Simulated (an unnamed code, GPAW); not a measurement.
# TlBiS₂ with PBE in single-zeta orbitals from a Python script

These are simulated results from GPAW 26.7.0, not measurements. The cell was built from a prototype and was relaxed with r2SCAN in plane waves (unnamed code). It may be hypothetical. All runs are without spin polarisation.

The symmetry is R-3m (No. 166, trigonal); conventional cell a = 4.123 Å, c = 22.255 Å, 27.30 Å³ an atom. Tl has 6 S at 3.20 Å; Bi has 6 S at 2.85 Å; S has 3 Bi at 2.85 Å and 3 Tl at 3.20 Å.

The basis is minimal: single zeta, one radial function for each shell that the log's basis lists. It describes the filled bands fairly and the empty ones poorly.

Input script:

```python
import json
from ase import Atoms
from gpaw import GPAW, PW, FermiDirac

atoms = Atoms(['Tl', 'Bi', 'S', 'S'],
              cell=[[2.061489, 1.190201, 7.418254], [-2.061489, 1.190201, 7.418254], [-0.0, -2.380403, 7.418254]],
              scaled_positions=[[1.0, 0.0, 0.0], [0.5, 0.5, 0.5], [0.236938, 0.236938, 0.236938], [0.763062, 0.763062, 0.763062]],
              pbc=True)
calc = GPAW(mode='lcao', basis='sz(dzp)', h=0.2, xc='PBE', kpts={'size': (6, 6, 6), 'gamma': True},
            occupations=FermiDirac(0.02), maxiter=100, legacy_gpaw=True, txt='gpaw.txt')
atoms.calc = calc
res = {'energy': atoms.get_potential_energy(force_consistent=True)}
res['electrons'] = calc.get_number_of_electrons()
res['k'] = calc.get_ibz_k_points().tolist()
res['levels'] = [calc.get_eigenvalues(kpt=i).tolist() for i in range(len(res['k']))]
points = [[0.0, 0.0, 0.0], [0.5, 0.5, 0.5], [0.816172, 0.183828, 0.5], [0.5, -0.183828, 0.183828], [0.5, 0.0, 0.0], [0.341914, -0.341914, 0.0], [0.658086, 0.0, 0.341914], [0.5, 0.0, 0.5]]
bands = calc.fixed_density(kpts=points, symmetry='off', txt='bands.txt')
res['points'] = [bands.get_eigenvalues(kpt=i).tolist() for i in range(len(points))]
json.dump(res, open('results.json', 'w'))
print('free energy (eV):', round(res['energy'], 5))
```

Command: `python run.py`.

The log gpaw.txt, trimmed of paths, versions and times, then the last line on the terminal. An iter line gives the energy in eV and the logarithms of the changes of orbitals (plane waves alone) and density (c: converged):

```
___ ___ ___ _ _ _
 |   |   |_  | | | |

 | | | | | . | | | |

 |__ |  _|___|_____|  26.7.0
 |___|_|

Input parameters:
  basis: sz(dzp)
  h: 0.2
  kpts: {gamma: True,
         size: (6, 6, 6)}
  maxiter: 100
  mode: lcao
  occupations: {fixmagmom: False,
                name: fermi-dirac,
                width: 0.02}
  xc: PBE

System changes: positions, numbers, cell, pbc, initial_charges, initial_magmoms

Initialize ...

species:
  Tl:
    name:    Thallium
    Z:       81.0
    valence: 13
    core:    68
    charge:  0.0  # [|e|]
    compensation charges:
      type: gauss
      rc: 0.38  # [Å]
      lmax: 2
    cutoffs:
      filter: 2.11  # [Å]
      core: 2.55  # [Å]
    projectors
    | kind |    occ | energy [eV] | rcut [Å] |

    |------|--------|-------------|----------|

    |   6s |  2.000 |      -9.493 |    1.212 |

    |   6p |  1.000 |      -2.379 |    1.270 |

    |   5d | 10.000 |     -15.517 |    1.191 |

    |    s |        |      17.718 |    1.212 |

    |    p |        |      24.832 |    1.270 |

    |    d |        |      11.695 |    1.191 |

    LCAO basis set for Tl:
      Name: sz(dzp)
      Number of radial functions: 3
      Number of spherical harmonics: 9
        l=0, rc=7.3438 Bohr: 6s-sz confined orbital
        l=1, rc=11.0312 Bohr: 6p-sz confined orbital
        l=2, rc=4.8750 Bohr: 5d-sz confined orbital
      Number of RI-basis functions 0

  Bi:
    name:    Bismuth
    Z:       83.0
    valence: 15
    core:    68
    charge:  0.0  # [|e|]
    compensation charges:
      type: gauss
      rc: 0.38  # [Å]
      lmax: 2
    cutoffs:
      filter: 2.23  # [Å]
      core: 2.33  # [Å]
    projectors
    | kind |    occ | energy [eV] | rcut [Å] |

    |------|--------|-------------|----------|

    |   6s |  2.000 |     -14.385 |    1.286 |

    |   6p |  3.000 |      -4.580 |    1.275 |

    |   5d | 10.000 |     -27.119 |    1.349 |

    |    s |        |      12.827 |    1.286 |

    |    p |        |      22.631 |    1.275 |

    |    d |        |       0.093 |    1.349 |

    LCAO basis set for Bi:
      Name: sz(dzp)
      Number of radial functions: 3
      Number of spherical harmonics: 9
        l=0, rc=6.4219 Bohr: 6s-sz confined orbital
        l=1, rc=8.9531 Bohr: 6p-sz confined orbital
        l=2, rc=4.2344 Bohr: 5d-sz confined orbital
      Number of RI-basis functions 0

  S:
    name:    Sulfur
    Z:       16.0
    valence: 6
    core:    10
    charge:  0.0  # [|e|]
    compensation charges:
      type: gauss
      rc: 0.24  # [Å]
      lmax: 2
    cutoffs:
      filter: 1.77  # [Å]
      core: 1.66  # [Å]
    projectors
    | kind |    occ | energy [eV] | rcut [Å] |

    |------|--------|-------------|----------|

    |   3s |  2.000 |     -17.254 |    0.974 |

    |   3p |  4.000 |      -7.008 |    0.979 |

    |    s |        |       9.957 |    0.974 |

    |    p |        |      20.203 |    0.979 |

    |    d |        |       0.000 |    0.900 |

    LCAO basis set for S:
      Name: sz(dzp)
      Number of radial functions: 2
      Number of spherical harmonics: 4
        l=0, rc=5.5156 Bohr: 3s-sz confined orbital
        l=1, rc=6.9375 Bohr: 3p-sz confined orbital
      Number of RI-basis functions 0

Reference energy: -1156608.603019  # eV

Spin-paired calculation

Convergence criteria:
 Maximum [total energy] change in last 3 cyles: 0.0005 eV / valence electron
 Maximum integral of absolute [dens]ity change: 0.0001 electrons / valence electron
 Maximum integral of absolute [eigenst]ate change: 4e-08 eV^2 / valence electron
 Maximum number of scf [iter]ations: 100
 (Square brackets indicate name in SCF output, whereas a 'c' in
 the SCF output indicates the quantity has converged.)

Symmetries present (total): 4

  ( 1  0  0)  ( 0  1  0)  ( 0 -1  0)  (-1  0  0)
  ( 0  1  0)  ( 1  0  0)  (-1  0  0)  ( 0 -1  0)
  ( 0  0  1)  ( 0  0  1)  ( 0  0 -1)  ( 0  0 -1)

216 k-points: 6 x 6 x 6 Monkhorst-Pack grid + [1/12,1/12,1/12]
68 k-points in the irreducible part of the Brillouin zone
       k-points in crystal coordinates                weights
   0:     0.00000000    0.00000000    0.00000000          1/216
   1:     0.00000000    0.00000000    0.16666667          2/216
   2:     0.00000000    0.00000000    0.33333333          2/216
   3:     0.00000000    0.00000000    0.50000000          1/216
   4:     0.16666667   -0.16666667    0.00000000          2/216
   5:     0.16666667   -0.16666667    0.16666667          4/216
   6:     0.16666667   -0.16666667    0.33333333          4/216
   7:     0.16666667   -0.16666667    0.50000000          2/216
   8:     0.16666667    0.00000000   -0.33333333          4/216
   9:     0.16666667    0.00000000   -0.16666667          4/216
          ...
  67:     0.50000000    0.50000000    0.50000000          1/216

Wave functions: LCAO
  Diagonalizer: Serial LAPACK
  Atomic Correction: dense with blas
  Data-type: complex

Occupation numbers: Fermi-Dirac:
  width: 0.0200  # eV

Eigensolver
   LCAO using direct dense diagonalizer

Densities:
  Coarse grid: 16*16*16 grid
  Fine grid: 32*32*32 grid
  Total Charge: 0.000000

Density mixing:
  Method: separate
  Backend: msr1
  Linear mixing parameter: 0.05
  old densities: 10
  Width of damping distribution: 1.1
  Damping of long wavelength oscillations: 20

Hamiltonian:
  XC and Coulomb potentials evaluated on a 32*32*32 grid
  Using the PBE Exchange-Correlation functional
  Interpolation: tri-quintic (5. degree polynomial)
  Poisson solver: FastPoissonSolver using
    Stencil: 12*3+1=37 point O(h^6) finite-difference Laplacian
    FFT axes: [np.int64(0), np.int64(1), np.int64(2)]
    FST axes: []

XC parameters: PBE with 2 nearest neighbor stencil

Total number of cores used: 1

Number of atoms: 4
Number of atomic orbitals: 26
Number of bands in calculation: 26
Number of valence electrons: 40
Bands to converge: occupied
Positions:
   0 Tl     2.061489    1.190201    7.418254    ( 0.0000,  0.0000,  0.0000)
   1 Bi     0.000000   -0.000000   11.127381    ( 0.0000,  0.0000,  0.0000)
   2 S     -0.000000   -0.000000    5.272999    ( 0.0000,  0.0000,  0.0000)
   3 S     -0.000000   -0.000001   16.981763    ( 0.0000,  0.0000,  0.0000)

Unit cell:
           periodic     x           y           z      points  spacing
  1. axis:    yes    2.061489    1.190201    7.418254    16     0.2203
  2. axis:    yes   -2.061489    1.190201    7.418254    16     0.2203
  3. axis:    yes   -0.000000   -2.380403    7.418254    16     0.2203

  Lengths:   7.790816   7.790816   7.790816
  Angles:   30.686972  30.686972  30.686970

Effective grid spacing dv^(1/3) = 0.2987

iter:   1    -5.399852        c
iter:   2    -5.217596        c -1.23
iter:   3    -4.630374        c -1.27
iter:   4    -4.622400        c -2.02
iter:   5    -4.620340c       c -2.20
iter:   6    -4.620254c       c -3.18
iter:   7    -4.620250c       c -3.72
iter:   8    -4.620247c       c -4.15c

Converged after 8 iterations.

Energy contributions relative to reference atoms: (reference = -1156608.603019)

Kinetic:       +144.827178
Potential:     -137.444454
External:        +0.000000
XC:             -23.167568
Entropy (-ST):   -0.000001
Local:          +11.164599
SIC:             +0.000000
--------------------------
Free energy:     -4.620247
Extrapolated:    -4.620247

Showing only first 2 kpts
 Kpt  Band  Eigenvalues  Occupancy
  0    18      4.30427    2.00000
  0    19      5.81801    1.99987
  0    20      6.17413    0.00057
  0    21      7.83393    0.00000

  1    18      4.35213    2.00000
  1    19      5.01002    2.00000
  1    20      7.29357    0.00000
  1    21      8.37227    0.00000

Fermi level: 6.01097

Gap: 0.353 eV
Transition (v -> c):
  (s=0, k=64, n=19, [0.50, 0.50, 0.00]) -> (s=0, k=0, n=20, [0.00, 0.00, 0.00])
Direct/indirect transitions are different
Direct gap: 0.356 eV
Transition at: (s=0, k=0, n=19, [0.00, 0.00, 0.00])

free energy (eV): -4.62025
```

The gap in the log is over the mesh alone; results.json adds the listed points. PBE in single-zeta orbitals gives a gap of 0.35 eV. On the same cell, plane-wave PBE (unnamed code, 8×8×8 k points and the special points) gives a gap of 0.47 eV and r2SCAN a gap of 0.71 eV; on shared hosts these took about 9.3 and 24 core-seconds on the 4-atom cell. Spin-orbit coupling, left out in all these runs, can cut or reorder the gap by tenths of an eV, up to about 1 eV with Pb or Bi.

Spin-orbit coupling is left out; in compounds of Pb, Bi, Tl or Hg it can lower a gap by up to about 1 eV, split its edges or invert the bands.
